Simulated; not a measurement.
# CaS (square AB sheet): how the settings move a single-point run

How sensitive is a single-point run of CaS (square AB sheet) to its settings? A reference run comes first, then one run with altered input.

Computed with an electronic-structure code (reference: DFT, PBE, all-electron LAPW, scalar-relativistic, unless a step's input says otherwise).

1 further run of the same task is left out (it didn't finish).

## (1) The system as given

It takes space group P4/mmm (No. 123, tetragonal). The conventional cell has a = 3.976 Å, b = 3.976 Å, c = 16.000 Å, α = 90.00°, β = 90.00°, γ = 90.00°. Ca (site symmetry 4/mmm) is surrounded by 4 S at 2.81 Å. S (site symmetry 4/mmm) has 4 Ca at 2.81 Å as nearest neighbours.

Structure file:

```cif
data_structure
_symmetry_space_group_name_H-M 'P4/mmm'
_symmetry_Int_Tables_number 123
_cell_length_a 3.9760
_cell_length_b 3.9760
_cell_length_c 16.0000
_cell_angle_alpha 90.000
_cell_angle_beta 90.000
_cell_angle_gamma 90.000
_cell_volume 252.94
loop_
_atom_site_label
_atom_site_type_symbol
_atom_site_symmetry_multiplicity
_atom_site_Wyckoff_symbol
_atom_site_fract_x
_atom_site_fract_y
_atom_site_fract_z
_atom_site_occupancy
Ca1 Ca 1 b 0.00000 0.00000 0.50000 1
S1 S 1 d 0.50000 0.50000 0.50000 1
```

## (2) Baseline

input.yaml

```yaml
crystal:
  lattice:
    - [3.9760156684, 0.0, 0.0]
    - [0.0, 3.9760156684, 0.0]
    - [0.0, 0.0, 16.0]
  atoms:
    - { symbol: Ca, position: [0.0, 0.0, 0.5] }
    - { symbol: S, position: [0.5, 0.5, 0.5] }
kpoints:
  mp_grid: { grid: [10, 10, 1] }
  band_path:
    path:
      - [0.0, 0.0, 0.0]
      - [0.0, 0.5, 0.0]
      - [0.5, 0.5, 0.0]
      - [0.0, 0.0, 0.0]
      - [0.0, 0.0, 0.5]
      - [0.0, 0.5, 0.5]
      - [0.5, 0.5, 0.5]
      - [0.0, 0.0, 0.5]
      - [0.0, 0.5, 0.0]
    npoints: 8
scf:
  occupations: { method: fermi_dirac, width: 0.03 }
hamiltonian:
  xc: pbe
  pseudopotentials: { kind: all_electron, lapw: { basis_error: 0.001 } }
output:
  forces: true
  stress: true
  eigenvalues: true
efield:
  axis: 3
  amplitude: 0
  dipole_correction: true
```

The run is started by

```
> dft run input.yaml --threads 2 --pin off --max-ram 4096MiB --backend cpu --events-out ev --progress --plain --runs-dir out
```

## (3) Changed: mp_grid.grid [7, 7, 1], mixing.algorithm broyden, mixing.beta 0.1, mixing.ndim 16, dispersion d3bjatm

input.yaml, as its differences from that of step 2:

```diff
@@ -9,3 +9,3 @@
 kpoints:
-  mp_grid: { grid: [10, 10, 1] }
+  mp_grid: { grid: [7, 7, 1] }
   band_path:
@@ -24,2 +24,3 @@
   occupations: { method: fermi_dirac, width: 0.03 }
+  mixing: { algorithm: broyden, beta: 0.1, ndim: 16 }
 hamiltonian:
@@ -27,2 +28,3 @@
   pseudopotentials: { kind: all_electron, lapw: { basis_error: 0.001 } }
+  dispersion: d3bjatm
 output:
```

Q: Predict the outcome of this session. Wanted: for each run, ending; energy change; gap; force.

**Answer**, as computed:

```csv
run,ending,energy change,gap (eV),force (eV/Å),cycles,time
reference,converged,0,2.70,0.00,7,34 s
"1: mp_grid.grid [7, 7, 1], mixing.algorithm broyden, mixing.beta 0.1, mixing.ndim 16, dispersion d3bjatm",converged,-124.5 meV/atom (offset of the dispersion model),2.72,0.00,15,31 s
```

Residual by cycle in the longest SCF loop of each run; runs are numbered as in the table. The quantity is the density residual dr2, in eV.

```csv
cycle,reference,run 1
1,2.67,2.67
2,0.193,1.78
4,0.00105,0.172
5,6.5e-5,0.0143
6,1.4e-6,0.015
7,1.4e-8,0.00816
9,-,0.00168
10,-,2.1e-4
11,-,1.5e-4
12,-,6.7e-7
14,-,3.2e-7
15,-,2.7e-8
```

What this shows: The energy moves by -124.5 meV/atom, nearly all of it the dispersion term itself (-124.6 meV/atom); that offset belongs to the model and is no gain or loss of stability; the gap on the mesh goes from 2.70 to 2.72 eV.

The gaps are Kohn-Sham values of a semilocal functional, not quasiparticle or optical gaps. Such gaps usually fall short of the measured ones.

Of two timed runs behind this (inputs of 2 atoms), the shorter needed 31 s of wall time and the longer 34 s, on 2 threads of Intel Xeon at 2.5 GHz (Skylake/Cascade Lake). The hosts were shared, and the program was a development build.
